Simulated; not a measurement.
# Formation energy of Ra₂HN (space group R-3m, from a cell of Ba2HN)

Level of theory: DFT, PBE, scalar-relativistic, no spin polarisation; plane waves to 600 eV with PAW datasets, Γ-centred 6×6×6 mesh, 0.05 eV Gaussian smearing. The datasets are the program's generated set soft_2.

This is a trial structure made by placing the elements on a prototype's sites, so it needn't be the stable form.

The structure is trigonal, space group R-3m (No. 166). Conventional cell: a = 4.149 Å, b = 4.149 Å, c = 21.411 Å, α = 90.00°, β = 90.00°, γ = 120.00°. Around Ra (site symmetry 3m) lie 3 N at 2.86 Å and 3 H at 3.12 Å. Around H (site symmetry -3m) lie 6 Ra at 3.12 Å. N (site symmetry -3m) is surrounded by 6 Ra at 2.86 Å. (Shells end 15 % past the nearest neighbour.)

The elements were computed in their standard states (gases as isolated molecules) with the same datasets, cutoff and functional (metals past bismuth relaxed, though not below 94.5 % of their measured volumes, the rest of the way estimated from pressure and bulk modulus). Absolute energies hang on the potentials; compare differences alone.

Energy of the relaxed cell (4 atoms, smearing extrapolated to zero): -31117.509 eV. Elements, in eV/atom: Ra -15358.192, H -15.874, N -384.019.

Task: What is the formation energy?

Result: [-31117.509 − (2 × -15358.192 + 1 × -15.874 + 1 × -384.019)] / 4 = -0.31 eV/atom, or -30 kJ per mole of atoms.

The value is for 0 K, without zero-point energy and without any correction for the binding of gas molecules. The functional's error in the binding of N₂ enters directly. A negative value shows stability against the elements alone, not against other compounds or structures.

 Spin–orbit coupling, which matters for such heavy elements, is left out.

Wall times with 4 atoms in the input, where recorded: PBE fixed-volume relaxation (7 runs), 15 to 22 s each; PBE single point, 27 s. They ran on 2 threads of Intel Xeon Platinum 8488C (Sapphire Rapids). Launch command: `dft run input.yaml --threads 2 --pin off --max-ram 3072MiB --backend cpu --events-out ev --progress --plain --runs-dir out`. The times give a sense of scale, and aren't a controlled comparison. The hosts were shared, so the times are rough. The program was a development build.
